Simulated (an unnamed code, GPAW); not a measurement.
# Ballistic transport through naphthalene-2,6-dithiol between two Ag chains, from relaxation to T(E)

Aim: the conductance of naphthalene-2,6-dithiol between two Ag chains after relaxation, and whether geometry, basis or functional moves it most.

Main program and level: GPAW 26.7.0 and the unnamed code; unnamed-code plane waves; relaxation of the junction with the lead ends held; PAW set soft_1, in the first sound run; inputs show where later runs differ.

**1. Starting point**

The cell holds 32 atoms: 14 Ag, 2 S, 6 H and 10 C. Its edges and angles: a = 12.883 Å, b = 9.428 Å, c = 45.068 Å, α = 90.0°, β = 90.0°, γ = 90.0°. Regions: left lead, 7 atoms (7 Ag); channel, 18 atoms (2 S, 6 H and 10 C); right lead, 7 atoms (7 Ag). Vacuum lies along a and b. The structure is stacked along c, and the current runs across the ab planes.

**2. Relaxing the atoms**

Transmission follows bond lengths closely, so the atoms between the held lead ends are relaxed first, from a slightly shaken start that lets symmetry break.

Contents of input.yaml:

```yaml
crystal:
  lattice:
    - [12.8832436031, 0.0, 0.0]
    - [0.0, 9.4276358247, 0.0]
    - [0.0, 0.0, 45.0684167734]
  atoms:
    - { symbol: Ag, position: [0.5, 0.5, 0.0295106883] }
    - { symbol: Ag, position: [0.5, 0.5, 0.0885320649] }
    - { symbol: Ag, position: [0.5, 0.5, 0.1475534415] }
    - { symbol: Ag, position: [0.5, 0.5, 0.2065748182] }
    - { symbol: Ag, position: [0.5, 0.5, 0.2655961948] }
    - { symbol: Ag, position: [0.5021170411, 0.5023910448, 0.3246005717] }
    - { symbol: Ag, position: [0.5015194286, 0.4979285782, 0.3824211379] }
    - { symbol: S, position: [0.385983546, 0.6560622465, 0.4096427557] }
    - { symbol: H, position: [0.5758558881, 0.6531117747, 0.442965315] }
    - { symbol: C, position: [0.4158470197, 0.6547271196, 0.449226664] }
    - { symbol: C, position: [0.5171284527, 0.6534590763, 0.4591575937] }
    - { symbol: H, position: [0.2507142955, 0.6514285927, 0.4642682999] }
    - { symbol: C, position: [0.3322836762, 0.6549911559, 0.4700431027] }
    - { symbol: H, position: [0.7062468181, 0.6540574043, 0.4838431044] }
    - { symbol: C, position: [0.5433556672, 0.6559279899, 0.4890595678] }
    - { symbol: C, position: [0.650368956, 0.6572945898, 0.49989576] }
    - { symbol: C, position: [0.3548678905, 0.6538495847, 0.501137648] }
    - { symbol: C, position: [0.4554311135, 0.651736256, 0.5108377213] }
    - { symbol: H, position: [0.2981229154, 0.6565316829, 0.5159046522] }
    - { symbol: C, position: [0.6641356455, 0.6577307595, 0.5290168236] }
    - { symbol: H, position: [0.7469315936, 0.6615175393, 0.5366259784] }
    - { symbol: C, position: [0.4831290984, 0.6516756762, 0.5418448702] }
    - { symbol: C, position: [0.5903128434, 0.6516008657, 0.5495430151] }
    - { symbol: H, position: [0.4213959444, 0.6594636294, 0.5575657349] }
    - { symbol: S, position: [0.61509664, 0.6556126815, 0.589493356] }
    - { symbol: Ag, position: [0.4999284267, 0.5005267795, 0.6163620398] }
    - { symbol: Ag, position: [0.4988265485, 0.4978887834, 0.674471156] }
    - { symbol: Ag, position: [0.5, 0.5, 0.7344038052] }
    - { symbol: Ag, position: [0.5, 0.5, 0.7934251818] }
    - { symbol: Ag, position: [0.5, 0.5, 0.8524465585] }
    - { symbol: Ag, position: [0.5, 0.5, 0.9114679351] }
    - { symbol: Ag, position: [0.5, 0.5, 0.9704893117] }
kpoints:
  mp_grid: { grid: [1, 1, 2] }
hamiltonian:
  xc: pbe
  pseudopotentials: { kind: paw, paw: { folder: soft_1 } }
scf:
  occupations: { method: fermi_dirac, width: 0.1 }
relax:
  f_tol: 0.03
  max_steps: 80
  constraints: [{ sites: [0, 1, 2, 3, 4, 27, 28, 29, 30, 31] }]
```

Run with:

```sh
$ dft run input.yaml --threads 4 --pin off --max-ram 8192MiB --backend cpu --events-out ev --progress --plain --runs-dir out
```

Numbers of over 12 decimals in the logs are rounded to 6 here.

Log:

```text
Engine: dft, x86_64-unknown-linux-gnu
Pseudopotentials: kind: paw
Pseudopotential: Ag, paw, valence charge 19, recommended cutoff 420 eV (normal), soft_1/Ag.paw
Pseudopotential: S, paw, valence charge 6, recommended cutoff 420 eV (normal), soft_1/S.paw
Pseudopotential: H, paw, valence charge 1, recommended cutoff 420 eV (normal), soft_1/H.paw
Pseudopotential: C, paw, valence charge 4, recommended cutoff 420 eV (normal), soft_1/C.paw
Functional definition: PBE
  parameter kappa = 0.804
  parameter beta = 0.066725
  exchange = pbe_x(kappa = kappa, mu = beta*pi^2/3)
  correlation = pbe_c(beta = beta)
Crystal: 32 atoms, lattice volume = 5473.944 Å³
Basis set: ecut = 420 eV, 107063 PW (Γ), exchange–correlation on 180×128×640 points (8 copies of the dense FFT grid, shifted against one another)
Bands: 195, of which v1, the nominal top of the filled ones, is band 162 counted from 1 (161 counted from 0)
Symmetry: 1 space group operations
Space group: P1 (ITA 1), of the structure as read, at distance tolerance 1.8e-4 Å
k-points: 2
Non-local potential: Ag, projectors of the file, l = 0: 3, l = 1: 2, l = 2: 2, l = 3: 1
Non-local potential: S, projectors of the file, l = 0: 2, l = 1: 2, l = 2: 1
Non-local potential: H, projectors of the file, l = 0: 2, l = 1: 1
Non-local potential: C, projectors of the file, l = 0: 2, l = 1: 2, l = 2: 1
PAW form: soft (Blöchl's): semilocal exchange-correlation on the pseudo side does not see the compensation charge
PAW one-centre angular grid: Ag, 590 points (default); XC on 64 Gauss nodes
PAW one-centre angular grid: S, 110 points (default); XC on 64 Gauss nodes
PAW one-centre angular grid: H, 110 points (default); XC on 64 Gauss nodes
PAW one-centre angular grid: C, 110 points (default); XC on 64 Gauss nodes
Initial density: superposition of atomic densities (neutral atoms: chi_scale 0, normalization atom)
Initial wavefunctions: pseudopotential atomic-orbital guess
Functional: x = pbe(κ = 0.804, μ = 0.219515), c = pbe(β = 0.066725)
SCF iter   1: F=—  HF=-110672.418264 eV  |F-HF|=—  |Δ(HF+E_count)|=         —  Δρ=2.52e-2  dr2=1.03e2  ethr=3.10e-3  ⟨swp⟩=9.5  Hψ=2008  notcnv=0  defer=13
preconditioner: auto → LDOS  [metal: Δε(μ)=0.170 eV  Ē_g=7.029 eV  σ=0.100 eV  W_gap=0.40  n_scr=474 (ndim 8)  ℏωp=7.1 eV  f_vac=0.807  D(μ)=10.62/eV (n_scr^D=18)  β→1.0]
SCF iter   2: F=—  HF=-110663.730976 eV  |F-HF|=—  |Δ(HF+E_count)|=    8.69e0  Δρ=2.13e-2  dr2=2.73e1  ethr=3.10e-3  ⟨swp⟩=5.5  Hψ=1221  notcnv=0  defer=29
SCF iter   3: F=—  HF=-110657.449596 eV  |F-HF|=—  |Δ(HF+E_count)|=    6.28e0  Δρ=7.73e-3  dr2=5.90e0  ethr=3.10e-3  ⟨swp⟩=4.5  Hψ=1044  notcnv=0  defer=31
SCF iter   4: F=—  HF=-110656.574652 eV  |F-HF|=—  |Δ(HF+E_count)|=   8.75e-1  Δρ=3.24e-3  dr2=1.23e0  ethr=1.82e-3  ⟨swp⟩=3.5  Hψ=816  notcnv=0  defer=33
SCF iter   5: F=—  HF=-110656.344127 eV  |F-HF|=—  |Δ(HF+E_count)|=   2.31e-1  Δρ=8.37e-4  dr2=7.59e-2  ethr=3.81e-4  ⟨swp⟩=3.5  Hψ=618  notcnv=0  defer=33
SCF iter   6: F=—  HF=-110656.354308 eV  |F-HF|=—  |Δ(HF+E_count)|=   1.02e-2  Δρ=2.86e-4  dr2=8.40e-3  ethr=2.34e-5  ⟨swp⟩=2.0  Hψ=647  notcnv=0  defer=33
SCF iter   7: F=—  HF=-110656.355956 eV  |F-HF|=—  |Δ(HF+E_count)|=   1.65e-3  Δρ=1.10e-4  dr2=1.64e-3  ethr=2.59e-6  ⟨swp⟩=2.0  Hψ=564  notcnv=0  defer=33
SCF iter   8: F=—  HF=-110656.356564 eV  |F-HF|=—  |Δ(HF+E_count)|=   6.08e-4  Δρ=5.85e-5  dr2=4.01e-4  ethr=5.06e-7  ⟨swp⟩=2.5  Hψ=552  notcnv=0  defer=33
SCF iter   9: F=—  HF=-110656.356624 eV  |F-HF|=—  |Δ(HF+E_count)|=   6.02e-5  Δρ=1.85e-5  dr2=5.27e-5  ethr=1.24e-7  ⟨swp⟩=2.0  Hψ=589  notcnv=0  defer=33
SCF iter  10: F=-110656.356641 eV  HF=-110656.356636 eV  |F-HF|=5.03e-6  |Δ(HF+E_count)|=   1.26e-5  Δρ=8.89e-6  dr2=6.38e-6  ethr=6.94e-9  ⟨swp⟩=5.0  Hψ=1425  notcnv=0
SCF 1 converged in 10 iterations: F = -110656.356641 eV  dr2 = 6.38e-6
  greatest PAW one-centre occupation: 1.001 electrons in one spin orbital (limit 2), on the Ag atom at site 25 (counted from 0), in its partial waves of l = 0
relax step   1: F+E_penalty+E_count = -110656.35664143 eV  Δ(F+E_penalty+E_count) = +0.000e0 eV  max|allowed force component| = 5.503e0 eV/Å  Δτ_max = 0.0000 Å  (10 SCF iters, dr2 threshold 2.25e-5 eV, accepted)
Initial density: handed on by an earlier stage of this run
Initial wavefunctions: those handed on with the density
iter 1 solved again at ethr=1.96e-4 eV; its pass at ethr=3.10e-3 eV (dr2=6.36e-1 eV) is discarded
SCF iter   1: F=—  HF=-110657.482321 eV  |F-HF|=—  |Δ(HF+E_count)|=         —  Δρ=3.15e-3  dr2=5.09e-1  ethr=1.96e-4  ⟨swp⟩=2.0  Hψ=1362  notcnv=0  defer=33
preconditioner: auto → LDOS  [metal: Δε(μ)=0.128 eV  Ē_g=7.414 eV  σ=0.100 eV  W_gap=0.31  n_scr=474 (ndim 8)  ℏωp=7.3 eV  f_vac=0.823  D(μ)=9.31/eV (n_scr^D=12)  β→1.0]
SCF iter   2: F=—  HF=-110657.443315 eV  |F-HF|=—  |Δ(HF+E_count)|=   3.90e-2  Δρ=1.75e-3  dr2=2.58e-1  ethr=1.57e-4  ⟨swp⟩=3.0  Hψ=803  notcnv=0  defer=33
SCF iter   3: F=—  HF=-110657.381707 eV  |F-HF|=—  |Δ(HF+E_count)|=   6.16e-2  Δρ=5.05e-4  dr2=2.18e-2  ethr=7.98e-5  ⟨swp⟩=3.0  Hψ=690  notcnv=0  defer=33
SCF iter   4: F=—  HF=-110657.377922 eV  |F-HF|=—  |Δ(HF+E_count)|=   3.79e-3  Δρ=1.45e-4  dr2=1.84e-3  ethr=6.74e-6  ⟨swp⟩=2.0  Hψ=569  notcnv=0  defer=33
SCF iter   5: F=—  HF=-110657.377764 eV  |F-HF|=—  |Δ(HF+E_count)|=   1.58e-4  Δρ=5.10e-5  dr2=2.60e-4  ethr=5.67e-7  ⟨swp⟩=2.0  Hψ=555  notcnv=0  defer=33
SCF iter   6: F=-110657.377814 eV  HF=-110657.377830 eV  |F-HF|=1.56e-5  |Δ(HF+E_count)|=   6.57e-5  Δρ=2.86e-5  dr2=7.56e-5  ethr=3.09e-8  ⟨swp⟩=3.0  Hψ=1533  notcnv=0
SCF 2 converged in 6 iterations: F = -110657.377814 eV  dr2 = 7.56e-5
relax step   2: F+E_penalty+E_count = -110657.37781414 eV  Δ(F+E_penalty+E_count) = -1.021e0 eV  max|allowed force component| = 2.488e0 eV/Å  Δτ_max = 0.1658 Å  (6 SCF iters, dr2 threshold 1.00e-4 eV, accepted)
SCF iter   1: F=—  HF=-110657.603094 eV  |F-HF|=—  |Δ(HF+E_count)|=         —  Δρ=1.14e-3  dr2=8.87e-2  ethr=9.54e-4  ⟨swp⟩=5.5  Hψ=1056  notcnv=0  defer=37
preconditioner: auto → LDOS  [metal: Δε(μ)=0.137 eV  Ē_g=7.427 eV  σ=0.100 eV  W_gap=0.33  n_scr=474 (ndim 8)  ℏωp=7.3 eV  f_vac=0.823  D(μ)=9.16/eV (n_scr^D=12)  β→1.0]
SCF iter   2: F=—  HF=-110657.601142 eV  |F-HF|=—  |Δ(HF+E_count)|=   1.95e-3  Δρ=7.69e-4  dr2=5.03e-2  ethr=2.74e-5  ⟨swp⟩=2.0  Hψ=736  notcnv=0  defer=37
SCF iter   3: F=—  HF=-110657.588232 eV  |F-HF|=—  |Δ(HF+E_count)|=   1.29e-2  Δρ=1.96e-4  dr2=2.69e-3  ethr=1.55e-5  ⟨swp⟩=2.0  Hψ=591  notcnv=0  defer=37
SCF iter   4: F=—  HF=-110657.587913 eV  |F-HF|=—  |Δ(HF+E_count)|=   3.19e-4  Δρ=6.92e-5  dr2=3.69e-4  ethr=8.31e-7  ⟨swp⟩=2.0  Hψ=627  notcnv=0  defer=37
[...]
relax step  30: F+E_penalty+E_count = -110658.07433806 eV  Δ(F+E_penalty+E_count) = -2.573e-3 eV  max|allowed force component| = 6.317e-2 eV/Å  Δτ_max = 0.1579 Å  (10 SCF iters, dr2 threshold 1.35e-6 eV, accepted)
relax step  31: F+E_penalty+E_count = -110658.07589389 eV  Δ(F+E_penalty+E_count) = -1.556e-3 eV  max|allowed force component| = 4.434e-2 eV/Å  Δτ_max = 0.1001 Å  (8 SCF iters, dr2 threshold 2.75e-6 eV, accepted)
relax step  32: F+E_penalty+E_count = -110658.07693441 eV  Δ(F+E_penalty+E_count) = -1.041e-3 eV  max|allowed force component| = 2.981e-2 eV/Å  Δτ_max = 0.0824 Å  (8 SCF iters, dr2 threshold 9.69e-7 eV, accepted)
relax step  33: F+E_penalty+E_count = -110658.07693491 eV  Δ(F+E_penalty+E_count) = -4.948e-7 eV  max|allowed force component| = 2.980e-2 eV/Å  Δτ_max = 0.0000 Å  (4 SCF iters, accepted)
SCF iter   1: F=—  HF=-110658.127604 eV  |F-HF|=—  |Δ(HF+E_count)|=         —  Δρ=2.06e-3  dr2=1.66e-1  ethr=5.33e-4  ⟨swp⟩=5.0  Hψ=779  notcnv=0  defer=37
preconditioner: auto → LDOS  [metal: Δε(μ)=0.025 eV  Ē_g=7.316 eV  σ=0.100 eV  W_gap=0.06  n_scr=474 (ndim 8)  ℏωp=7.3 eV  f_vac=0.822  D(μ)=10.99/eV (n_scr^D=18)  β→1.0]
SCF iter   2: F=—  HF=-110658.100197 eV  |F-HF|=—  |Δ(HF+E_count)|=   2.74e-2  Δρ=9.38e-4  dr2=7.62e-2  ethr=5.11e-5  ⟨swp⟩=3.0  Hψ=884  notcnv=0  defer=37
SCF iter   3: F=—  HF=-110658.077538 eV  |F-HF|=—  |Δ(HF+E_count)|=   2.27e-2  Δρ=1.26e-4  dr2=7.02e-4  ethr=2.35e-5  ⟨swp⟩=3.0  Hψ=623  notcnv=0  defer=37
SCF iter   4: F=—  HF=-110658.077581 eV  |F-HF|=—  |Δ(HF+E_count)|=   4.29e-5  Δρ=7.76e-5  dr2=4.41e-4  ethr=2.17e-7  ⟨swp⟩=3.0  Hψ=712  notcnv=0  defer=37
SCF iter   5: F=—  HF=-110658.077483 eV  |F-HF|=—  |Δ(HF+E_count)|=   9.73e-5  Δρ=1.44e-5  dr2=1.87e-5  ethr=1.36e-7  ⟨swp⟩=2.0  Hψ=669  notcnv=0  defer=37
SCF iter   6: F=—  HF=-110658.077707 eV  |F-HF|=—  |Δ(HF+E_count)|=   2.24e-4  Δρ=7.39e-6  dr2=5.99e-6  ethr=5.76e-9  ⟨swp⟩=2.5  Hψ=709  notcnv=0  defer=37
SCF iter   7: F=—  HF=-110658.077712 eV  |F-HF|=—  |Δ(HF+E_count)|=   4.77e-6  Δρ=3.44e-6  dr2=1.93e-6  ethr=1.85e-9  ⟨swp⟩=2.0  Hψ=607  notcnv=0  defer=37
SCF iter   8: F=—  HF=-110658.077713 eV  |F-HF|=—  |Δ(HF+E_count)|=   1.04e-6  Δρ=1.98e-6  dr2=5.97e-7  ethr=5.97e-10  ⟨swp⟩=2.0  Hψ=532  notcnv=0  defer=37
SCF iter   9: F=—  HF=-110658.077713 eV  |F-HF|=—  |Δ(HF+E_count)|=   5.43e-9  Δρ=1.41e-6  dr2=2.25e-7  ethr=1.84e-10  ⟨swp⟩=2.0  Hψ=617  notcnv=0  defer=37
SCF iter  10: F=-110658.077713 eV  HF=-110658.077713 eV  |F-HF|=2.03e-8  |Δ(HF+E_count)|=   1.28e-8  Δρ=7.62e-7  dr2=6.12e-8  ethr=3.09e-11  ⟨swp⟩=5.0  Hψ=1260  notcnv=0
SCF 34 converged in 10 iterations: F = -110658.077713 eV  dr2 = 6.12e-8
relax step  34: F+E_penalty+E_count = -110658.07771273 eV  Δ(F+E_penalty+E_count) = -7.778e-4 eV  max|allowed force component| = 1.884e-2 eV/Å  Δτ_max = 0.0935 Å  (10 SCF iters, accepted)
SCF converged after 10 iterations
Free energy (F): -110658.077713 eV
Harris-Foulkes:  -110658.077713 eV  (|F-HF|=2.03e-8)
Internal energy: -110657.751262 eV  (E = F + TS)
E sigma→0 (E₀):  -110657.914487 eV
Entropy (-TS):   -0.326451 eV (-10.202 meV/atom)
Fermi energy:    -3.755899 eV
--- Per-component energies (eV) ---
  E_band       = -9130.918036
  E_kinetic    = 7735.465070
  E_local      = -115885.346894  (includes V_loc(G=0)·N_el)
  E_nonlocal   = 772.962930
  E_hartree    = 54503.817645
  E_xc         = -2892.815544
  E_vxc        = -3580.095067  (∫ρ·V_xc dr)
  E_paw        = -57639.686500  (= ΣΔE_a)
  E_vpaw       = -7181.534143  (= ΣTr[D̂ρ^β])
  E_aug_tail   = -0.000976  (compensation charges beyond the density's cutoff)
  E_ewald      = 2747.853008
  E_smearing   = -0.326451  (= −TS)
  E_closure    = 0.000000  (closes the sum)
  Σ components = -110658.077713   (vs F -110658.077713, Δ=0.00e0)
--- Forces (eV/Å), atoms counted from 1 ---
  atom   1  Ag     0.00024234    -0.00000635    -0.00826808
  atom   2  Ag    -0.00044016     0.00002568     0.00732238
  atom   3  Ag    -0.00722795     0.00028463    -0.00270414
  atom   4  Ag     0.02834947    -0.00160814     0.00901461
  atom   5  Ag    -0.02402460     0.00432784     0.26109948
  atom   6  Ag    -0.00101278     0.00061345    -0.01380801
  atom   7  Ag     0.00402453    -0.00146434     0.01270863
  atom   8  S     -0.01315253     0.00069805     0.00688253
  atom   9  H     -0.00064703    -0.00095681     0.00124994
  atom  10  C      0.00413321    -0.00386620    -0.00687683
  atom  11  C      0.00497007     0.00703204     0.00096970
  atom  12  H      0.00172130    -0.00089439    -0.00071328
  atom  13  C      0.00105491     0.00318520    -0.00412557
  atom  14  H     -0.00064316    -0.00132405     0.00044321
  atom  15  C      0.00096500    -0.00153894    -0.00138227
  atom  16  C      0.00052863    -0.00273422     0.00051919
  atom  17  C      0.00036765    -0.00144224    -0.00378408
  atom  18  C      0.00079165    -0.00233750     0.00209702
  atom  19  H      0.00066643    -0.00179947    -0.00117966
  atom  20  C     -0.00234311     0.00181183    -0.00032250
  atom  21  H     -0.00130447    -0.00066719    -0.00009701
  atom  22  C     -0.00049613     0.00317035    -0.00304251
  atom  23  C      0.00670023    -0.00250098     0.00019989
  atom  24  H      0.00065687     0.00019799    -0.00027262
  atom  25  S     -0.01884260     0.00046910     0.00146657
  atom  26  Ag     0.01512104    -0.00185074    -0.00212357
  atom  27  Ag    -0.00688735    -0.00003491    -0.00353582
  atom  28  Ag     0.02766434    -0.00103513    -0.24666863
  atom  29  Ag    -0.02848797     0.00613660    -0.00848918
  atom  30  Ag     0.00737651    -0.00189346     0.00231818
  atom  31  Ag     0.00043916    -0.00008613    -0.00711046
  atom  32  Ag    -0.00024777     0.00006628     0.00820215
  max |Σ_I F_I| component: 2.21e-5 eV/Å
--- Relaxed structure (34 steps of the walk, 34 accepted, 0 SCFs on fresh bases) ---
  F+E_penalty+E_count = -110658.07771273 eV   max|allowed force component| = 1.884e-2 eV/Å
  atoms:
    - { symbol: Ag, position: [0.500000, 0.500000, 0.0295106883] }
    - { symbol: Ag, position: [0.500000, 0.500000, 0.0885320649] }
    - { symbol: Ag, position: [0.500000, 0.500000, 0.1475534415] }
    - { symbol: Ag, position: [0.500000, 0.500000, 0.206575] }
    - { symbol: Ag, position: [0.500000, 0.500000, 0.2655961948] }
    - { symbol: Ag, position: [0.580943, 0.494168, 0.320818] }
    - { symbol: Ag, position: [0.475845, 0.505631, 0.372459] }
    - { symbol: S, position: [0.359101, 0.511420, 0.413861] }
    - { symbol: H, position: [0.570720, 0.507560, 0.441809] }
    - { symbol: C, position: [0.405432, 0.510331, 0.449976] }
    - { symbol: C, position: [0.510215, 0.508509, 0.458757] }
    - { symbol: H, position: [0.246301, 0.513212, 0.466110] }
    - { symbol: C, position: [0.327586, 0.511710, 0.472800] }
    - { symbol: H, position: [0.705462, 0.505959, 0.481292] }
    - { symbol: C, position: [0.538712, 0.508115, 0.488845] }
    - { symbol: C, position: [0.644723, 0.506566, 0.498176] }
    - { symbol: C, position: [0.353909, 0.511239, 0.502244] }
    - { symbol: C, position: [0.459913, 0.509296, 0.511581] }
    - { symbol: H, position: [0.293160, 0.512349, 0.519125] }
    - { symbol: C, position: [0.671059, 0.505837, 0.527616] }
    - { symbol: H, position: [0.752347, 0.504664, 0.534306] }
    - { symbol: C, position: [0.488424, 0.508350, 0.541670] }
    - { symbol: C, position: [0.593224, 0.506465, 0.550442] }
    - { symbol: H, position: [0.427924, 0.509043, 0.558620] }
    - { symbol: S, position: [0.639717, 0.504291, 0.586534] }
    - { symbol: Ag, position: [0.521530, 0.508384, 0.627627] }
    - { symbol: Ag, position: [0.418727, 0.526077, 0.679604] }
    - { symbol: Ag, position: [0.500000, 0.500000, 0.7344038052] }
    - { symbol: Ag, position: [0.500000, 0.500000, 0.7934251818] }
    - { symbol: Ag, position: [0.500000, 0.500000, 0.8524465585] }
    - { symbol: Ag, position: [0.500000, 0.500000, 0.911468] }
    - { symbol: Ag, position: [0.500000, 0.500000, 0.970489] }
```

Wall time 7.9 min (4 threads of AMD EPYC 9R45, shared host); peak memory 6.1 GiB.

Step by step (22 of 34):

| step | energy less that of the first step (eV) | largest force component (eV/Å) |
| --- | --- | --- |
| 1 | 0.0000 | 5.5029 |
| 3 | -1.2313 | 1.1354 |
| 4 | -1.3281 | 0.1298 |
| 6 | -1.4211 | 0.0868 |
| 7 | -1.4673 | 0.0887 |
| 9 | -1.5356 | 0.0964 |
| 10 | -1.5539 | 0.0933 |
| 12 | -1.5813 | 0.0619 |
| 14 | -1.6011 | 0.0576 |
| 15 | -1.6087 | 0.1054 |
| 17 | -1.6284 | 0.1118 |
| 18 | -1.6375 | 0.0452 |
| 20 | -1.6551 | 0.0364 |
| 21 | -1.6642 | 0.0333 |
| 23 | -1.6806 | 0.0956 |
| 25 | -1.6944 | 0.0591 |
| 26 | -1.7009 | 0.0690 |
| 28 | -1.7103 | 0.0533 |
| 29 | -1.7151 | 0.0443 |
| 31 | -1.7193 | 0.0443 |
| 32 | -1.7203 | 0.0298 |
| 34 | -1.7211 | 0.0188 |

The atoms that moved most (Å):

| atom | dx | dy | dz | length |
| --- | --- | --- | --- | --- |
| H21 | 0.070 | -1.479 | -0.105 | 1.484 |
| S25 | 0.317 | -1.427 | -0.133 | 1.468 |
| C20 | 0.089 | -1.432 | -0.063 | 1.436 |
| C16 | -0.073 | -1.421 | -0.077 | 1.425 |
| H24 | 0.084 | -1.418 | 0.048 | 1.421 |
| S8 | -0.346 | -1.364 | 0.190 | 1.420 |
| H14 | -0.010 | -1.396 | -0.115 | 1.401 |
| C15 | -0.060 | -1.394 | -0.010 | 1.395 |

Numbers from this step:

* free energy: -110658.0777 eV
* smearing term TS: 0.3265 eV
* symmetry operations: 1

The relaxation lowered the energy of the cell by 1.72 eV.

[end of part 1 of 4]

[Logs are printed without paths, hosts, clocks, repeated set-up lines and the standing remarks that a program may print on its own settings, such as how far it seeks lower states.]

[Hosts, paths, dates, database ids (printed as entryN), source tags and the programs' standing remarks are cut or masked in the printed files.]
